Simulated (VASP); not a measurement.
# Ti2Ni (Fm-3m) in VASP: notebook, part 2 of 2

VASP 6.6.1. The steps go on from the part before.

## Step 3: Single point, PBE

Input file INCAR:

```
SYSTEM = Ti2Ni
PREC = Accurate
ENCUT = 520
EDIFF = 1E-7
ISMEAR = 1
SIGMA = 0.001
LREAL = .FALSE.
LASPH = .TRUE.
NELM = 60
ALGO = Normal
ISIF = 2
LWAVE = .FALSE.
LCHARG = .TRUE.
GGA = PE
LELF = .TRUE.
LVHAR = .TRUE.
NBANDS = 24
```

Input file KPOINTS:

```
regular mesh
0
G
  5 5 5
  0 0 0
```

Input file POSCAR:

```
Ti2Ni
1.0
    0.0000000000      2.8593070000      2.8593070000
    2.8593070000      0.0000000000      2.8593070000
    2.8593070000      2.8593070000      0.0000000000
Ni Ti
1 2
Direct
    0.0000000000      0.0000000000      0.0000000000
    0.2500000000      0.2500000000      0.2500000000
    0.7500000000      0.7500000000      0.7500000000
```

Potentials or basis: VASP PAW PBE potentials, release 64 (Ni, Ti_sv).

Launch:

```
> cat potpaw_PBE.64/Ni/POTCAR potpaw_PBE.64/Ti_sv/POTCAR > POTCAR
> mpirun -np 1 vasp_std > vasp.out
```

OUTCAR:

```text
SYSTEM = Ti2Ni
   PREC = Accurate
   ENCUT = 520
   EDIFF = 1E-7
   ISMEAR = 1
   LREAL = .FALSE.
   LASPH = .TRUE.
   NELM = 60
   ISIF = 2
   GGA = PE

 ion  position               nearest neighbor table
   1  0.000  0.000  0.000-   2 2.48   3 2.48   3 2.48   3 2.48   3 2.48   2 2.48   2 2.48   2 2.48

   2  0.250  0.250  0.250-   1 2.48   1 2.48   1 2.48   1 2.48   3 2.86   3 2.86   3 2.86   3 2.86
                             3 2.86   3 2.86
   3  0.750  0.750  0.750-   1 2.48   1 2.48   1 2.48   1 2.48   2 2.86   2 2.86   2 2.86   2 2.86
                             2 2.86   2 2.86

  LATTYP: Found a face centered cubic cell.
 ALAT       =     5.7186140000

  Lattice vectors:

 A1 = (   0.0000000000,   2.8593070000,   2.8593070000)
 A2 = (   2.8593070000,   0.0000000000,   2.8593070000)
 A3 = (   2.8593070000,   2.8593070000,   0.0000000000)

Analysis of symmetry for initial positions (statically):
=====================================================================
 Subroutine PRICEL returns:
 Original cell was already a primitive cell.

 Routine SETGRP: Setting up the symmetry group for a
 face centered cubic supercell.

[... 154 lines left out ...]

 E-fermi :   8.3727     XC(G=0): -11.6605

 val. band max:        8.2768998620   @ k =   0.2000   0.2000   0.0000
 cond. band min:       8.3734958396   @ k =  -0.4000   0.4000   0.0000
 fundamental gap:      0.0965959775
 Fermi energy:         8.3726539574

 k-point     1 :       0.0000    0.0000    0.0000
  band No.  band energies     occupation
      1     -48.5737      2.00000
      2     -48.4252      2.00000
      3     -24.9236      2.00000
      4     -24.9236      2.00000
      5     -24.9236      2.00000
      6     -24.5993      2.00000
[... 259 lines left out ...]
     23      10.6458      0.00000
     24      11.1557      0.00000

------------------------ aborting loop because EDIFF is reached ----------------------------------------

  FORCE on cell =-STRESS in cart. coord.  units (eV):
  Direction    XX          YY          ZZ          XY          YZ          ZX
  --------------------------------------------------------------------------------------
  -------------------------------------------------------------------------------------
  Total        2.6053638      2.6053638      2.6053638     -0.0000000     -0.0000000      0.0000000
  in kB       89.2825515     89.2825515     89.2825515     -0.0000000     -0.0000000      0.0000000
  external PRESSURE =      89.2825515 kB  Pullay stress =       0.0000000 kB

 VOLUME and BASIS-vectors are now :
 -----------------------------------------------------------------------------
  energy-cutoff  :      520.00
  volume of cell :       46.75
      direct lattice vectors                 reciprocal lattice vectors
     0.000000000  2.859307000  2.859307000    -0.174867547  0.174867547  0.174867547
     2.859307000  0.000000000  2.859307000     0.174867547 -0.174867547  0.174867547
     2.859307000  2.859307000  0.000000000     0.174867547  0.174867547 -0.174867547

 POSITION                                       TOTAL-FORCE (eV/Angst)
 -----------------------------------------------------------------------------------
      0.00000      0.00000      0.00000         0.000000      0.000000      0.000000
      1.42965      1.42965      1.42965         0.000000      0.000000     -0.000000
      4.28896      4.28896      4.28896        -0.000000     -0.000000      0.000000
 -----------------------------------------------------------------------------------
    total drift:                                0.000000     -0.000000      0.000000

  FREE ENERGIE OF THE ION-ELECTRON SYSTEM (eV)
  ---------------------------------------------------
  free  energy   TOTEN  =       -20.9193699635 eV

  energy  without entropy=      -20.9193755295  energy(sigma->0) =      -20.91937182
```

Wall time 11 s (1 thread of AMD EPYC 9R45 (Zen 5), shared host); peak memory 0.14 GiB.

Results:

```yaml
Free_energy: -20.9194 eV
Pressure: 8.9 GPa
Band_gap_on_the_k_mesh: none (metal or under the smearing width)
```

Caveat: the k mesh is coarse (spacing up to 0.38 Å⁻¹), so the values aren't converged. Spin polarisation is off, so any magnetic state and its effect on volume and gap are missing.

## Step 4: Single point, PBE

Input file INCAR:

```
ALGO = Normal ; EDIFF = 1E-7
ENCUT = 520 ; GGA = PE
ISIF = 2 ; ISMEAR = -5
LASPH = T ; LCHARG = T
LELF = T ; LREAL = F
LVHAR = T ; LWAVE = F
NBANDS = 24 ; NELM = 100
PREC = Accurate ; SIGMA = 0.1
```

Input file KPOINTS:

```
k-points
0
Gamma
  5 5 5
```

POSCAR is that of step 3.

Launch:

```
> cat potpaw_PBE.64/Ni/POTCAR potpaw_PBE.64/Ti_sv/POTCAR > POTCAR
> mpirun -np 1 vasp_std > vasp.out
```

Run time: 12 s. Hardware: 1 thread of AMD EPYC 9R45 (Zen 5), shared host; peak memory 0.14 GiB.

Results (log left out):

```
Free energy            : -20.9212 eV
Pressure               : 9.0 GPa
Band gap on the k mesh : none (metal or under the smearing width)
```

Levels at points of the mesh, in eV from the Fermi level:
```csv
k point,band 13,band 14,band 15,band 16,band 17,band 18,band 19,band 20,band 21,band 22
"(0.00, 0.00, 0.00)",-2.93,-2.93,-1.68,-1.68,-1.68,0.08,0.08,2.93,2.93,2.93
```

Caveat: the k mesh is coarse (spacing up to 0.38 Å⁻¹), so the values aren't converged; tetrahedron occupations give inexact forces and stress in metals. Spin polarisation is off, so any magnetic state and its effect on volume and gap are missing.

## Step 5: Single point, PBE+D4

Input file INCAR:

```
PREC = Accurate
ENCUT = 520
EDIFF = 1E-6
ISMEAR = -1
SIGMA = 0.0302
LREAL = F
LASPH = T
NELM = 100
ALGO = Fast
ISIF = 2
LWAVE = F
LCHARG = T
GGA = PE
IVDW = 13
LELF = T
LVHAR = T
NBANDS = 24
```

Input file KPOINTS:

```
Automatic mesh
0
Gamma
  5 5 5
```

POSCAR is that of step 4.

Launch:

```
> cat potpaw_PBE.64/Ni/POTCAR potpaw_PBE.64/Ti_sv/POTCAR > POTCAR
> mpirun -np 1 vasp_std > vasp.out
```

Run time: 16 s. Hardware: 1 thread of AMD EPYC 9R45 (Zen 5), shared host; peak memory 0.13 GiB.

Results (log left out):

| Quantity | Value |
| --- | --- |
| Free energy | -21.6966 eV |
| Pressure | 6.5 GPa |
| Band gap on the k mesh | none (metal or under the smearing width) |
| Dispersion energy per atom | -0.258 eV |

Levels at points of the mesh, in eV from the Fermi level:
```
           k point  band 13  band 14  band 15  band 16  band 17  band 18  band 19  band 20  band 21  band 22
(0.00, 0.00, 0.00)    -2.87    -2.87    -1.62    -1.62    -1.62     0.15     0.15     2.99     2.99     2.99
```

Caveat: the k mesh is coarse (spacing up to 0.38 Å⁻¹), so the values aren't converged; pairwise dispersion overbinds metals, which lowers pressure and volume.

## Step 6: Overview

```tsv
level	smearing	gap on the mesh (eV)	pressure (GPa)
PBE	fermi-dirac 0.0302 eV	none	9.0
PBE	methfessel-paxton 0.001 eV	none	8.9
PBE	tetrahedron	none	9.0
PBE+D4	fermi-dirac 0.0302 eV	none	6.5
```

Alike in all rows: task single point; potentials or basis VASP PAW PBE potentials, release 64 (Ni, Ti_sv); no spin polarisation; cell as given; k mesh 5 × 5 × 5; cutoff (eV) 520; the mesh is coarse, so values aren't converged.

Caveats: all runs use coarse meshes; tetrahedron occupations give inexact forces and stress in metals (some runs); pairwise dispersion overbinds metals, which lowers pressure and volume (some runs).

Total energies depend on the potentials used, so only differences within one code and one set of settings carry meaning.
